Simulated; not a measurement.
# Settings compared: CuF$_{2}$

Launch command:

```bash
dft run input.yaml --threads 1 --pin off --max-ram 2560MiB --backend cpu --events-out ev --progress --plain --runs-dir out
```

Input:

```yaml
crystal:
  lattice:
    - [4.74410529, 0.0, 0.0]
    - [0.0, 4.74410529, 0.0]
    - [0.0, 0.0, 3.11854556]
  atoms:
    - { symbol: Cu, position: [0.0, 0.0, 0.0], spin: 0.7 }
    - { symbol: Cu, position: [0.5, 0.5, 0.5], spin: 0.7 }
    - { symbol: F, position: [0.304, 0.304, 0.0] }
    - { symbol: F, position: [0.696, 0.696, 0.0] }
    - { symbol: F, position: [0.804, 0.196, 0.5] }
    - { symbol: F, position: [0.196, 0.804, 0.5] }
kpoints:
  mp_grid: { grid: [4, 4, 6], shift: [0, 0, 0] }
magnetization:
  spin_polarized: true
scf:
  occupations: { method: gaussian, width: 0.0672 }
hamiltonian:
  pseudopotentials: { kind: paw }
  xc: pbe
basis:
  ecutwfc: 420
output:
  forces: true
  stress: true
  eigenvalues: true
relax:
  max_steps: 40
  cell: {}
```

Origin of the cell: a known structure type with other elements, at an estimated volume, so it need not be a known compound.

Output of this run (shortened):

```
SCF iter   1: F=—  HF=-16489.543676 eV  Δρ=1.88e-1  dr2=4.03e1  dr2_m=1.85e0  M=0.693 μB ∫|m|=0.704 μB  defer=6
SCF iter   2: F=—  HF=-16481.566111 eV  Δρ=4.02e-2  dr2=1.90e0  dr2_m=1.45e-1  M=1.080 μB ∫|m|=1.089 μB  defer=114
SCF iter   3: F=—  HF=-16481.112983 eV  Δρ=2.07e-2  dr2=5.83e-1  dr2_m=5.09e-2  M=1.338 μB ∫|m|=1.350 μB  defer=114
SCF iter   4: F=—  HF=-16481.381339 eV  Δρ=2.83e-2  dr2=1.88e-1  dr2_m=2.51e-1  M=1.758 μB ∫|m|=1.787 μB  defer=114
SCF iter   5: F=—  HF=-16481.540295 eV  Δρ=1.73e-2  dr2=1.33e-1  dr2_m=4.93e-2  M=1.951 μB ∫|m|=1.986 μB  defer=114
[… 7 lines left out …]
SCF iter  13: F=—  HF=-16481.679940 eV  Δρ=6.94e-5  dr2=5.55e-6  dr2_m=3.29e-7  M=2.000 μB ∫|m|=2.066 μB  defer=117
SCF iter  14: F=—  HF=-16481.679941 eV  Δρ=2.73e-5  dr2=8.91e-7  dr2_m=5.93e-8  M=2.000 μB ∫|m|=2.066 μB  defer=117
SCF iter  15: F=-16481.679941 eV  HF=-16481.679941 eV  Δρ=5.27e-6  dr2=4.48e-8  dr2_m=4.77e-9  M=2.000 μB ∫|m|=2.066 μB
SCF iter  16: F=-16481.679941 eV  HF=-16481.679941 eV  Δρ=1.89e-6  dr2=7.88e-9  dr2_m=2.98e-10  M=2.000 μB ∫|m|=2.066 μB
SCF iter  17: F=-16481.679941 eV  HF=-16481.679941 eV  Δρ=1.32e-6  dr2=2.65e-9  dr2_m=7.98e-11  M=2.000 μB ∫|m|=2.066 μB
relax step   1: F+E_penalty+E_count = -16481.679941 eV  Δ(F+E_penalty+E_count) = +0.000e0 eV  max|allowed force component| = 3.781e-2 eV/Å  Δτ_max = 0.0000 Å  P = +0.968 GPa  Ω = 70.188 Å³  ( […]
relax step   2: F+E_penalty+E_count = -16481.680734 eV  Δ(F+E_penalty+E_count) = -7.931e-4 eV  max|allowed force component| = 2.925e-2 eV/Å  Δτ_max = 0.0038 Å  P = +0.493 GPa  Ω = 70.473 Å³ […]
relax step   3: F+E_penalty+E_count = -16481.680172 eV  Δ(F+E_penalty+E_count) = +5.617e-4 eV  max|allowed force component| = 2.064e-2 eV/Å  Δτ_max = 0.0052 Å  P = -0.025 GPa  Ω = 70.825 Å³ […]
relax step   4: F+E_penalty+E_count = -16481.680818 eV  Δ(F+E_penalty+E_count) = -6.459e-4 eV  max|allowed force component| = 7.513e-3 eV/Å  Δτ_max = 0.0059 Å  P = +0.108 GPa  Ω = 70.830 Å³ […]
relax step   5: F+E_penalty+E_count = -16481.680979 eV  Δ(F+E_penalty+E_count) = -1.612e-4 eV  max|allowed force component| = 4.983e-3 eV/Å  Δτ_max = 0.0117 Å  P = +0.130 GPa  Ω = 71.090 Å³ […]
[… 14 lines left out …]
relax step  20: F+E_penalty+E_count = -16481.721749 eV  Δ(F+E_penalty+E_count) = +2.146e-3 eV  max|allowed force component| = 7.762e-3 eV/Å  Δτ_max = 0.0057 Å  P = +0.041 GPa  Ω = 78.274 Å³ […]
relax step  21: F+E_penalty+E_count = -16481.720485 eV  Δ(F+E_penalty+E_count) = +1.263e-3 eV  max|allowed force component| = 3.711e-5 eV/Å  Δτ_max = 0.0037 Å  P = +0.009 GPa  Ω = 78.561 Å³ […]
relax step  22: F+E_penalty+E_count = -16481.725768 eV  Δ(F+E_penalty+E_count) = -5.282e-3 eV  max|allowed force component| = 3.968e-5 eV/Å  Δτ_max = 0.0000 Å  P = +0.064 GPa  Ω = 78.561 Å³  stress off target by 9.87e-2 GPa […]
relax step  23: F+E_penalty+E_count = -16481.724590 eV  Δ(F+E_penalty+E_count) = +1.178e-3 eV  max|allowed force component| = 6.272e-4 eV/Å  Δτ_max = 0.0024 Å  P = -0.002 GPa  Ω = 78.843 Å³ […]
relax step  24: F+E_penalty+E_count = -16481.725860 eV  Δ(F+E_penalty+E_count) = -1.270e-3 eV  max|allowed force component| = 6.728e-4 eV/Å  Δτ_max = 0.0000 Å  P = +0.007 GPa  Ω = 78.843 Å³  stress off target by 2.23e-2 GPa […]
SCF 24 converged in 7 iterations: F = -16481.725860 eV  dr2 = 1.61e-11
basis re-selected at this cell: Δ(F+E_penalty+E_count) = -1.270e-3 eV, ΔP = +0.009 GPa vs the last step (what re-selecting the basis moved, of the pressure what is left beyond the Pulay corre […]
SCF converged after 7 iterations
Magnetization: 2.0000 μB (34.0000 up, 32.0000 down)
Absolute magnetization: 2.0828 μB (∫|ρ↑−ρ↓|, with the PAW one-centre terms)
Spin contamination: 0.0019 ħ² per cell (⟨S²⟩ above its minimum at these occupations)
Per-site moments (μB) at R_I (Å): [(0.720812, 0.803777), (0.720812, 0.803777), (0.135299, 0.803777), (0.135299, 0.803777), (0.135299, 0.803777), (0.135299, 0.803777)]
Free energy (F): -16481.725860 eV
Harris-Foulkes:  -16481.725860 eV  (|F-HF|=5.82e-11)
Internal energy: -16481.725858 eV  (E = F + TS)
E sigma→0 (E₀):  -16481.725859 eV
Entropy (-TS):   -0.000002 eV (-0.000 meV/atom)
Fermi energy:    4.677175 eV
--- Per-component energies (eV) ---
  E_band       = -1295.884727
  E_kinetic    = 1410.894481
  E_local      = -13728.415323  (includes V_loc(G=0)·N_el)
  E_nonlocal   = 1078.307726
  E_hartree    = 5868.665703
  E_xc         = -491.539868
  E_vxc        = -631.043521  (∫ρ·V_xc dr)
  E_paw        = -4126.047475  (= ΣΔE_a)
  E_vpaw       = -1162.968670  (= ΣTr[D̂ρ^β])
  E_aug_tail   = 0.009041  (compensation charges beyond the density's cutoff)
  E_ewald      = -6493.600143
  E_smearing   = -0.000002  (= −TS)
  Σ components = -16481.725860   (vs F -16481.725860, Δ=0.00e0)
--- Forces (eV/Å), atoms counted from 1 ---
  atom   1  Cu     0.000000     0.000000     0.000000
  atom   2  Cu     0.000000     0.000000     0.000000
  atom   3  F      0.000673     0.000673     0.000000
  atom   4  F     -0.000673    -0.000673     0.000000
  atom   5  F      0.000673    -0.000673     0.000000
  atom   6  F     -0.000673     0.000673     0.000000
  max |Σ_I F_I| component: 6.51e-19 eV/Å
--- Stress (GPa, compression-positive) ---
        0.021605       0.000000       0.000000
        0.000000       0.021605       0.000000
        0.000000       0.000000      -0.022347
  P = ⅓ Tr σ = 0.0070 GPa (0.070 kbar)
--- Relaxed structure (19 steps of the walk, 18 accepted, 5 SCFs on fresh bases) ---
  F+E_penalty+E_count = -16481.725860 eV   max|allowed force component| = 6.728e-4 eV/Å   (the final SCF, on the basis selected at the relaxed cell)
  cell:  # Å, volume = 78.8427 Å³
    - [5.174406, 0.0, 0.0]
    - [0.0, 5.174406, 0.0]
    - [0.0, 0.0, 2.944696]
  atoms:
    - { symbol: Cu, position: [-1.599e-19, 0.0, 0.0] }
    - { symbol: Cu, position: [0.5, 0.5, 0.5] }
    - { symbol: F, position: [0.325582, 0.325582, 0.0] }
    - { symbol: F, position: [0.674418, 0.674418, 0.0] }
    - { symbol: F, position: [0.825582, 0.174418, 0.5] }
    - { symbol: F, position: [0.174418, 0.825582, 0.5] }
```

The same input was run again with these changes:

1. `scf.lower_state_search` default → "off"
2. `basis.ecutwfc` 420 → "200 eV"
3. `scf.lower_state_search` default → "off"; `scf.occupations.method` gaussian → methfessel_paxton; `scf.occupations.width` 0.0672 → 0.01; `hamiltonian.dispersion` default → d3bjatm
4. `basis.ecutwfc` 420 → "80 eV"; `scf.max_iter` default → 100

| run | end | SCF iterations | volume (Å³/atom) | max force component (eV/Å) | moment (μB) | ΔE(σ→0) (meV/atom) |
| --- | --- | --- | --- | --- | --- | --- |
| base | converged | 178 | 13.14 | 0.001 | 2.00 | 0 |
| 1 | converged | 178 | 13.14 | 0.001 | 2.00 | 0.00 |
| 2 | relaxation steps ran out | 309 | – | – | – | – |
| 3 | converged | 55 | 11.58 | 0.001 | 2.00 | – |
| 4 | relaxation steps ran out | 357 | – | – | – | – |

Energies are compared only where functional, datasets, charge and starting cell are the same.

Caveats of the base run: no dispersion correction, so spacings can come out too large where layers or molecules are weakly bound; one start, so the magnetic state may not be the lowest; the relaxation held the start's symmetry, so the end may be a saddle point.

Run 3: the k mesh is coarse if the cell is a metal.

The base run ran for 2.3 min on 1 thread of Intel(R) Xeon(R) Platinum 8488C (Sapphire Rapids), with other jobs on the host, peak memory 0.49 GiB, from the program's own first density.
